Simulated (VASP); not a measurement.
Crystal: HgF2.

```
Hg F
1.0
     0.00000    2.77334    2.77334
     2.77334    0.00000    2.77334
     2.77334    2.77334    0.00000
Hg F
1 2
Direct
  0.00000 0.00000 0.00000
  0.25000 0.25000 0.25000
  0.75000 0.75000 0.75000
```

The cell was built by a generator and needn't be a form met in nature.

Base run:

```yaml
Program: VASP 6.6.1
Functional: PBEsol
Potentials_or_basis: VASP PAW PBE potentials, release 64 (Hg, F)
Cutoff: 520 eV
k_mesh: 6 × 6 × 6
Occupations: gaussian, width 0.01 eV
Spin: no spin polarisation
```

Its results: band gap on the k mesh 0.76 eV, direct; pressure 0.1 GPa.

Problem. The run is repeated on the same cell with these changes: functional from PBEsol to HSE06; k mesh from 6 × 6 × 6 to 4 × 4 × 4. What comes out?

Solution. Band gap on the k mesh 2.85 eV, direct; pressure 1.7 GPa.

Several settings changed at once, so the effect can't be laid on one alone.

Caveats: some runs use coarse meshes; the PAW data sets were made with another functional, which shifts forces and pressure a little; spin-orbit coupling is left out, which moves the levels of the heavy elements.

Wall-clock times with 3 atoms in the input: PBEsol single point, 7.9 s; HSE06 single point, 7.1 min. They ran on one MPI rank of Intel Xeon 6975P-C (Granite Rapids). Launch command: `mpirun -np 1 vasp_std > vasp.out`. This isn't a like-for-like benchmark. The hosts were shared with other jobs.
